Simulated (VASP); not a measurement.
Write the native input for VASP 6.6.1 that does the following.

- Task: relaxation of the atoms
- Functional: PBE
- Potentials or basis: VASP PAW PBE potentials, release 64 (Li_sv)
- Cutoff: 520 eV
- k mesh: 1 × 1 × 1
- Occupations: gaussian, width 0.01 eV
- Spin: no spin polarisation
- Further INCAR settings: ALGO = Normal; EDIFF = 1e-06; IBRION = 2; EDIFFG = -0.02; NSW = 40

The structure of Li2 lies in POSCAR:

```
Li
1.0
    9.0000000000      0.0000000000      0.0000000000
    0.0000000000      9.0000000000      0.0000000000
    0.0000000000      0.0000000000     12.0000000000
Li
2
Direct
    0.4994780000      0.5026080000      0.3915920000
    0.5036790000      0.5029780000      0.6126700000
```

The cell isn't the ideal one: atoms moved at random, drawn with an rms of 0.02 Å.

One way to write it, as run:

INCAR

```
SYSTEM = Li
  PREC = Accurate
  ENCUT = 520
  EDIFF = 1E-6
  ISMEAR = 0
  SIGMA = 0.01
  LREAL = .False.
  LASPH = .True.
  NELM = 60
  ALGO = Normal
  ISIF = 2
  LWAVE = .False.
  LCHARG = .False.
  GGA = PE
  IBRION = 2
  NSW = 40
  EDIFFG = -0.02
```

KPOINTS

```
Automatic mesh
0
Gamma
  1 1 1
  0 0 0
```

Potentials or basis: VASP PAW PBE potentials, release 64 (Li_sv).

The run is started by

```sh
$ cat potpaw_PBE.64/Li_sv/POTCAR > POTCAR
$ mpirun -np 1 vasp_gam > vasp.out
```

Results of the run:

```json
{"Energy gained by relaxing": "3.1 meV/atom", "Ionic steps": "5", "Gap between the frontier levels": "1.43 eV"}
```

Run time: 3.9 min on 1 thread of Intel(R) Xeon(R) Platinum 8375C CPU @ 2.90GHz (Ice Lake) (shared host), peak memory 0.84 GiB.
